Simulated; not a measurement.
Theory: DFT PBE, scalar-relativistic, plane waves, PAW. Settings: cutoff 420 eV, Γ-centred meshes spaced at most about 0.3 Å⁻¹ (2π included), Gaussian smearing. No spin polarisation.

Temperature and zero-point effects are left out.

Question: Order these relaxed structures of SiC₃ by energy, lowest first, with the energy over the lowest of them.
1.

```
Si C
1.0
     2.74542    0.00000    0.00000
    -0.00002    4.35317    0.00000
    -0.18856   -0.05658    9.84717
Si C
2 6
Direct
  0.99185 0.46239 0.52820
  0.48799 0.96166 0.47196
  0.51008 0.05361 0.99997
  0.01008 0.55360 0.99987
  0.49608 0.26436 0.58989
  0.98375 0.76203 0.41027
  0.01009 0.22118 0.99996
  0.51008 0.72118 0.99988
```

2.

```
Si C
1.0
     2.80256    0.00000    0.00000
     0.00000    2.80256    0.00000
     0.00000    0.00000    4.11229
Si C
1 3
Cartesian
  1.4013 1.4013 0.0000
  0.0000 1.4013 1.1847
  1.4013 0.0000 2.9276
  0.0000 0.0000 2.0561
```

Answer: 2 (0 meV/atom), 1 (162 meV/atom). Forms: cell 2 P-4m2; cell 1 P1. Counting C atoms around Si (those within 1.25 times the shortest such distance or 1.15 times the sum of covalent radii): cell 2 has Si 4; cell 1 has Si 3. Cell 2 and cell 1 both hold C–C nets. Origin: cell 1, invented, then shaken at random and relaxed again; cell 2, invented. Even the lowest of the cells shown lies +0.51 eV/atom against the elements.

No dispersion correction is applied, so the spacing and binding between layers, chains or molecules are poorly described (P1), and this can change margins and order among such cells. Cells relaxed within their symmetry can be saddle points. Some types were kept out of the candidates beforehand, so the set may lack a known form.
